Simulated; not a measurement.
Space group P-62m (No. 189). a = 5.579 Å, b = 5.579 Å, c = 5.109 Å, α = 90.00°, β = 90.00°, γ = 120.00°
| atom | site | symmetry | x | y | z |
| --- | --- | --- | --- | --- | --- |
| Ca | 1a | -62m | 0.0000 | 0.0000 | 0.0000 |
| Lu | 2d | -6.. | 0.3333 | 0.6667 | 0.5000 |
| Pd | 3f | m2m | 0.4883 | 0.0000 | 0.0000 |
| C | 3g | m2m | 0.1543 | 0.0000 | 0.5000 |

Equation of state of this CaLu₂Pd₃C₃ structure (not necessarily the ground state), with shape and atoms relaxed at each volume where symmetry leaves them free. It has no gap at any of these volumes. Method: DFT PBE, scalar-relativistic, plane waves, PAW.

Plane waves to 420 eV, a k mesh through Γ of 6×6×6 on the computed 9-atom cell and Gaussian smearing (0.10 eV); no spin polarisation.

```
V (Å³/atom)  E − E(largest V) (meV/atom)  P (GPa)
     13.467                        51.59    18.67
     13.926                         6.86    12.74
     14.385                       -22.26     7.75
     14.845                       -38.23     3.54
     15.304                       -43.10    -0.01
     15.763                       -38.64    -2.99
     16.222                       -26.32    -5.47
     16.834                         0.00    -8.14
```

Question: Fit a third-order Birch–Murnaghan equation, E = E0 + (9V0B0/16)·[(x − 1)³B0' + (x − 1)²(6 − 4x)] with x = (V0/V)^(2/3), to E(V).

Answer: V0 = 15.30 Å³/atom, B0 = 108 GPa, B0' = 4.8.

Spin-orbit coupling is left out, which matters for the bands of heavy elements.

The cell was found from a structure generator's guess, not taken from experiment.

Of two of the runs behind this (PBE cell relaxation; inputs of 9 atoms), the shorter took 6.1 min of wall time and the longer 8.4 min, on one thread of Intel Xeon at 2.5 GHz (Skylake/Cascade Lake). Launch command: `dft run input.yaml --threads 1 --pin off --max-ram 2560MiB --backend cpu --events-out ev --progress --plain --runs-dir out`. The hosts were shared, and the program was a development build.
